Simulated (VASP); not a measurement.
Input of a VASP 6.6.1 run:

INCAR

```
PREC = Accurate ; ENCUT = 520
EDIFF = 1E-6 ; ISMEAR = -1
SIGMA = 0.05 ; LREAL = Auto
LASPH = T ; NELM = 60
ALGO = Fast ; ISIF = 2
LWAVE = F ; LCHARG = T
GGA = PE ; LELF = T
LVHAR = T ; NBANDS = 48
```

File KPOINTS:

```
Automatic mesh
0
Gamma
  3 2 1
```

POSCAR

```
Al9N
1.0
    5.7275650000      0.0000000000      0.0000000000
    4.2956740000      7.4403250000      0.0000000000
    0.0000000000      0.0000000000     17.6765370000
Al N
18 2
Direct
    0.1666667000      0.1111111000      0.0565722000
    0.6666667000      0.1111111000      0.0565722000
    0.1666667000      0.4444444000      0.0565722000
    0.6666667000      0.4444444000      0.0565722000
    0.1666667000      0.7777778000      0.0565722000
    0.6666667000      0.7777778000      0.0565722000
   -0.1667563564      0.2222670150      0.1919272516
    0.3332915955      0.2222545559      0.1918577216
   -0.1666994478      0.5555702531      0.1919312840
    0.3332328963      0.5555795812      0.1919330948
   -0.1667049060      0.8888652643      0.1919654986
    0.3332685064      0.8889013990      0.1919511476
   -0.0002647384      0.0000749495      0.3273997639
    0.4999926529     -0.0000258255      0.3272090335
   -0.0000957248      0.3334325567      0.3271942811
    0.4997706052      0.3334364986      0.3272335231
   -0.0000687901      0.6666597847      0.3274076045
    0.4999022798      0.6666983994      0.3273173809
    0.3137262864      0.3121136684      0.5489469577
    0.3743396874      0.1764276475      0.5701626202
```

Potentials or basis: VASP PAW PBE potentials, release 64 (Al, N).

Command:

```bash
$ cat potpaw_PBE.64/Al/POTCAR potpaw_PBE.64/N/POTCAR > POTCAR
$ mpirun -np 1 vasp_std > vasp.out
```

Estimate the band gap on the k mesh.

none (metal or under the smearing width).

Predict the largest force.

1.737 eV/Å.

Forces on the atoms (eV/Å):
```
Al   0.001  0.001  0.001
Al  -0.001  0.000  0.000
Al  -0.002 -0.001 -0.001
Al   0.000  0.000 -0.001
Al   0.000  0.001  0.001
Al   0.000  0.002  0.000
Al   0.000 -0.002  0.002
Al   0.001 -0.002  0.000
Al   0.002  0.001 -0.002
Al   0.002  0.001 -0.002
Al   0.001  0.000  0.001
Al  -0.001  0.000  0.002
Al   0.002 -0.001 -0.005
Al  -0.002 -0.001 -0.001
Al  -0.002 -0.002 -0.002
Al   0.000 -0.001 -0.001
Al   0.002  0.002  0.000
Al   0.000  0.002  0.001
N    0.373  1.588 -0.590
N   -0.373 -1.589  0.596
```

Caveat: the k mesh is coarse (spacing up to 0.42 Å⁻¹), so the values aren't converged; the standard files for N, O and F lose accuracy on very short bonds.

Timing: the PBE single point behind this (20 atoms in its input) needed 6.4 min (wall time) on one MPI rank of AMD EPYC 7R43 (Zen 3). The host was shared, so the time is rough.
